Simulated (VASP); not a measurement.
TiS:

```
Ti S
1.0
     0.00000    2.96096    2.96096
     2.96096    0.00000    2.96096
     2.96096    2.96096    0.00000
Ti S
1 1
Direct
  0.00000 0.00000 0.00000
  0.25000 0.25000 0.25000
```

The cell comes from a database or a generator and needn't be the stable form of this composition.

Base run:

- Program: VASP 6.6.1
- Functional: PBE
- Potentials or basis: VASP PAW PBE potentials, release 64 (Ti_sv, S)
- Cutoff: 520 eV
- k mesh: 6 × 6 × 6
- Occupations: gaussian, width 0.05 eV
- Spin: collinear spin, ferromagnetic start
- Starting moments: [1.0, 0.0] μB
- Fixed moment: 2 μB
- Hubbard terms: Ti d U = 6 eV

Its results: pressure 1.8 GPa; net moment 2.00 μB per cell; site moments Ti +1.73; S -0.03 μB.

Task: The run is repeated on the same cell with these changes: fixed moment from 2 μB to none; further incar settings from ALGO = Normal; EDIFF = 1e-06; NBANDS = 20 to ALGO = Fast; EDIFF = 1e-07; NBANDS = 20. What comes out?

Result: Pressure -6.7 GPa; net moment 2.00 μB per cell; site moments Ti +1.56; S -0.15 μB.

Caveats: the total moment is fixed, so each spin has its own Fermi level (some runs).

Timing: of two timed runs behind this (PBE+U single point; inputs of 2 atoms), the shorter took 21 s of wall time and the longer 53 s, on one MPI rank of Intel Xeon Platinum 8488C (Sapphire Rapids). Launch command: `mpirun -np 1 vasp_std > vasp.out`. The hosts were shared, so the times are rough.
